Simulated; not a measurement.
Level of theory: DFT PBE, scalar-relativistic, plane waves, PAW. Settings: cutoff 420 eV, Γ-centred meshes spaced at most about 0.3 Å⁻¹, and about 0.25 Å⁻¹ or finer for metals (2π included), Gaussian smearing. Spin is collinear.

These are static total energies at zero pressure.

Two relaxed structures of AlPdC₄N₄:

1. (parallel moments up to 0.4 μB)

```
CELL_PARAMETERS angstrom
5.84363 0.00000 0.00000
0.00000 5.84363 0.00000
0.00000 0.00000 5.84363
ATOMIC_POSITIONS crystal
Al 0.50000 0.50000 0.50000
Pd 0.00000 0.00000 0.00000
C 0.20176 0.20176 0.20176
C 0.20176 0.79824 0.79824
C 0.79824 0.20176 0.79824
C 0.79824 0.79824 0.20176
N 0.31801 0.31801 0.31801
N 0.31801 0.68199 0.68199
N 0.68199 0.31801 0.68199
N 0.68199 0.68199 0.31801
```

2. (parallel moments up to 0.7 μB)

```
CELL_PARAMETERS angstrom
6.08858 0.00000 0.00000
0.00000 6.08858 0.00000
0.00000 0.00000 6.08858
ATOMIC_POSITIONS crystal
Al 0.00000 0.00000 0.00000
Pd 0.50000 0.50000 0.50000
C 0.18680 0.18680 0.18680
C 0.18680 0.81320 0.81320
C 0.81320 0.18680 0.81320
C 0.81320 0.81320 0.18680
N 0.29725 0.29725 0.29725
N 0.29725 0.70275 0.70275
N 0.70275 0.29725 0.70275
N 0.70275 0.70275 0.29725
```

Question: Which placement of the atoms is lower in energy, and by how much?

Answer: Cell 1 is lower, by 214 meV/atom. The two share one framework of sites and differ in which element sits where. Cell 1 has space group P-43m (No. 215), 20.0 Å³/atom and no gap on its mesh; cell 2 has space group P-43m (No. 215), 22.6 Å³/atom and no gap. The shortest distance is 1.18 Å (C–N) in cell 1 and 1.16 Å (C–N) in cell 2. The denser one is the lower, and pressure would at first widen the difference. Even the lower one lies +0.22 eV/atom against the reference forms of the elements (uncorrected), so neither is stable at this level. In cell 1, Al is surrounded by 4 N at 1.84 Å; around Pd lie 4 C at 2.04 Å; C is surrounded by 1 N at 1.18 Å and 1 Pd at 2.04 Å; N has 1 C at 1.18 Å and 1 Al at 1.84 Å. In cell 2, around Al lie 4 C at 1.97 Å; Pd has 4 N at 2.14 Å; around C lie 1 N at 1.16 Å and 1 Al at 1.97 Å; N is surrounded by 1 C at 1.16 Å and 1 Pd at 2.14 Å. Both come from invented guesses.

Another magnetic order may lie lower. Cells relaxed within their symmetry can be saddle points.
